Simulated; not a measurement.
Level of theory: DFT PBE, scalar-relativistic, plane waves, PAW. All cells share a 420 eV cutoff and Γ-centred k meshes spaced at most about 0.3 Å⁻¹ (2π included). No spin polarisation.

Each guess is relaxed in cell and atoms at zero pressure, on a coarse mesh first where it starts far from rest and then on a converged one. The steps can't lower the symmetry of the start, but it can rise. Energies are static (0 K, no zero-point motion).

Two unrelaxed guesses for Hf₂SnSe₆:

A.

```cif
data_structure
_symmetry_space_group_name_H-M 'P-31m'
_symmetry_Int_Tables_number 162
_cell_length_a 6.6513
_cell_length_b 6.6513
_cell_length_c 6.1829
_cell_angle_alpha 90.000
_cell_angle_beta 90.000
_cell_angle_gamma 120.000
_cell_volume 236.89
loop_
_atom_site_label
_atom_site_type_symbol
_atom_site_symmetry_multiplicity
_atom_site_Wyckoff_symbol
_atom_site_fract_x
_atom_site_fract_y
_atom_site_fract_z
_atom_site_occupancy
Hf1 Hf 2 c 0.66667 0.33333 0.00000 1
Sn1 Sn 1 a 0.00000 0.00000 0.00000 1
Se1 Se 6 k 0.66667 0.66667 0.24900 1
```

B.

```cif
data_structure
_symmetry_space_group_name_H-M 'P-3m1'
_symmetry_Int_Tables_number 164
_cell_length_a 3.7800
_cell_length_b 3.7800
_cell_length_c 19.1441
_cell_angle_alpha 90.000
_cell_angle_beta 90.000
_cell_angle_gamma 120.000
_cell_volume 236.89
loop_
_atom_site_label
_atom_site_type_symbol
_atom_site_symmetry_multiplicity
_atom_site_Wyckoff_symbol
_atom_site_fract_x
_atom_site_fract_y
_atom_site_fract_z
_atom_site_occupancy
Hf1 Hf 2 c 0.00000 0.00000 0.33333 1
Sn1 Sn 1 a 0.00000 0.00000 0.00000 1
Se1 Se 2 d 0.66667 0.33333 0.25237 1
Se2 Se 2 d 0.66667 0.33333 0.58570 1
Se3 Se 2 d 0.66667 0.33333 0.91903 1
```

Question: Do they relax into the same structure? If not, which is lower?

Answer: No. B ends lower, by 48 meV/atom. A: P-31m at 26.3 Å³/atom → P-31m at 30.3 Å³/atom; B: P-3m1 at 26.3 Å³/atom → P-3m1 at 29.5 Å³/atom. Counting Se atoms around Hf and Sn (those within 1.25 times the shortest such distance or 1.15 times the sum of covalent radii), the end of A and the end of B both have Hf 6, Sn 6. End of A. Conventional cell: a = 6.611 Å, c = 7.205 Å. Hf has 6 Se at 2.70 Å; around Sn lie 6 Se at 2.75 Å; Se is surrounded by 2 Hf at 2.70 Å and 1 Sn at 2.75 Å. End of B. Conventional cell: a = 3.805 Å, c = 21.193 Å. Hf is surrounded by 6 Se at 2.70 Å; Sn has 6 Se at 2.73 Å; Se on its first site is surrounded by 3 Hf at 2.70 Å; 2 more sites not described.

Ends held by symmetry can be saddle points. No dispersion correction is applied, so the spacing and binding between layers, chains or molecules are poorly described (P-3m1, P-31m), and this can change margins and order among such cells. These runs have no spin–orbit coupling, which can matter for Hf.
